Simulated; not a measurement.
Energy ranking of CdGa2O3 structures

These are results of DFT PBE, scalar-relativistic, plane waves, PAW, not measurements. Settings: cutoff 420 eV, Γ-centred meshes spaced at most about 0.3 Å⁻¹, and about 0.25 Å⁻¹ or finer for metals (2π included), Gaussian smearing. No spin polarisation.

Formation energies are uncorrected and refer to the elements' standard structures at the same level (O₂ as a molecule).

Temperature and zero-point effects are left out. Larger cells and other orderings weren't all tried, so the list isn't exhaustive. No dispersion correction is applied, so the spacing and binding between layers, chains or molecules are poorly described (P-4m2), and this can change margins and order among such cells.

Invented guesses were relaxed alike, and ends that match in structure were merged. ΔE counts from the first row. Coordination counts O atoms around Cd and Ga (those within 1.25 times the shortest such distance or 1.15 times the sum of covalent radii; a plus sign parts nearer from farther groups; the shortest distance is added where it is long for a bond). The ends were matched against large subsets of the Crystallography Open Database and the Materials Project, so a missing match doesn't prove that a structure is unreported.

| # | reached from | type and space group | atoms | Å³/atom | coordination | ΔE (meV/atom) | gap on mesh (eV) | in databases |
| --- | --- | --- | --- | --- | --- | --- | --- | --- |
| 1 | Hf2CuSb3 type (P-4m2) | P-4m2 (No. 115) | 6 | 14.1 | Cd 4, Ga 5 | 0 | 0.00 | no match |
| 2 | Zr2CoMo3 type (R-3m) | R-3m (No. 166) | 6 | 14.1 | Cd 6, Ga 3 | 100 | 0.00 | no match |
| 3 | Al3Ni2Pt type (P4/mmm) | P4/mmm (No. 123) | 6 | 11.8 | Cd 8 from 2.5 Å, Ga 8 from 2.5 Å | 389 | 0.00 | no match |
| 4 | CeAl2Ag3 type (Cmmm) | Cmmm (No. 65) | 6 | 14.3 | Cd 2, Ga 4+2 | 421 | 0.00 | no match |

The lowest: Space group P-4m2 (No. 115), tetragonal, a = 3.161 Å, c = 8.443 Å. Cd is surrounded by 4 O at 2.24 Å; around Ga lie 1 O at 2.06 Å and 4 O at 2.25 Å; O on a site of symmetry -4m2 is surrounded by 4 Cd at 2.24 Å; O on a site of symmetry 2mm has 1 Ga at 2.06 Å and 4 Ga at 2.25 Å. Its energy over the elements is −0.81 eV/atom. A negative formation energy is needed for stability but isn't enough: competing phases decide. An observed structure of this formula, if there is one, may be missing.

```
CELL_PARAMETERS angstrom
3.16082 0.00000 0.00000
0.00000 3.16082 0.00000
0.00000 0.00000 8.44315
ATOMIC_POSITIONS crystal
Cd 0.00000 0.00000 0.00000
Ga 0.00000 0.50000 0.63519
Ga 0.50000 0.00000 0.36481
O 0.50000 0.50000 0.00000
O 0.00000 0.50000 0.39078
O 0.50000 0.00000 0.60922
```

The second: Space group R-3m (No. 166), trigonal, a = 5.970 Å, c = 8.250 Å. Cd has 6 O at 2.20 Å and 2 Ga at 2.64 Å; around Ga lie 3 O at 2.14 Å and 1 Cd at 2.64 Å; around O lie 2 Ga at 2.14 Å and 2 Cd at 2.20 Å. Counting O atoms around Cd and Ga, the first has Cd 4, Ga 5 and the second has Cd 6, Ga 3. Cells relaxed within their symmetry can be saddle points. Some candidate types were left out of the draw beforehand, so a known form may be missing.
